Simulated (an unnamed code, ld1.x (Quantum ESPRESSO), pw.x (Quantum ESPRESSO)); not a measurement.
**Equation-of-state test of one PAW potential (Mo)**

```
Element                 : molybdenum (Mo)
Generator               : ld1.x (Quantum ESPRESSO) 7.5
Type                    : PAW
Functional              : LDA (PW92)
Relativity              : scalar-relativistic
Frozen core             : [Kr]
Valence charge          : 6
Reference configuration : 4d5 5s1 5p0
Partial waves           : 5s (bound): rcut 2.55, rcutus 2.95 bohr; 5s channel at 1.8 Ry: rcut 2.55, rcutus 2.95 bohr; 5p (bound, empty): rcut 3.45, rcutus 3.95 bohr; 5p channel at 3.75 Ry: rcut 3.45, rcutus 3.95 bohr; 4d (bound): rcut 2.20, rcutus 2.55 bohr; 4d channel at 2.25 Ry: rcut 2.20, rcutus 2.55 bohr; 4f channel at 0.05 Ry: rc 4.20 bohr
Local potential         : the f channel
Core correction         : none
Augmentation charge     : BESSEL, radius 1.85 bohr
```

Atomic tests: cutoffs needed: 15 Ry and 25 Ry (the cutoffs (Ry, on a coarse ladder) from which the occupation-weighted sum of valence levels, in a spherical-Bessel basis at the reference potential, stays within 10 and 1 mRy of its value at 400 Ry); ghost test: no extra level below or beside the all-electron valence levels (s, p, d, f tested) (spherical-Bessel basis up to 400 Ry, 20 bohr box); configuration tests: 2 of 9 tests not solved or not reliable.

Crystal test: bcc Mo in pw.x 7.5, no spin, 15³ k-points, Fermi–Dirac smearing 0.01 Ry, cutoffs 40/320 Ry. The reference is all-electron LAPW (unnamed code) with the same functional, mesh and smearing; V0 and B0 come from Birch–Murnaghan fits to the pressures at five volumes. Errors are pseudo minus all-electron; Δ is the rms difference of the E(V) curves that follow from these fits, minima aligned, over ±6 % about the mean V0. Mesh and smearing are coarse, so the numbers serve the comparison and aren't converged zero-temperature values; the lattice is a test structure that the element need not adopt.

All-electron: a0 = 3.113 Å (V0 = 15.08 Å³/atom), B0 = 291.6 GPa.

**Question.** How far does the potential miss the all-electron equation of state?

**Answer.** mean pressure error (GPa): -0.74; a0 (Å): 3.111; a0 error (%): -0.07; B0 error (%): -4.0; Δ (meV/atom): 2.5. The largest radius (4.20 bohr) exceeds half the bond length (2.55 bohr), so the spheres overlap, which is one possible source of error among others. Atomic configuration tests: 2 of 9 tests not solved or not reliable.

```csv
V (Å³/atom),P all-electron (GPa),P pseudo (GPa)
14.314,16.92,15.28
14.690,8.05,7.04
15.067,0.24,-0.34
15.444,-6.63,-6.95
15.820,-12.67,-12.82
```

**Question.** At the middle volume, how do free energy and pressure move when the wave cutoff is lowered (ecutrho held at 320 Ry)?

**Answer.**

```tsv
cutoff (Ry)	shift of F (meV/atom)	shift of P (GPa)
18	+17.1	-0.44
24	+8.9	-0.39
32	+1.3	+0.05
```

The run at the middle volume (120 k-points, 11 iterations) took about 19 s on one core of a shared host (Intel(R) Xeon(R) Platinum 8488C, 192 threads, 744 GiB, load 152).
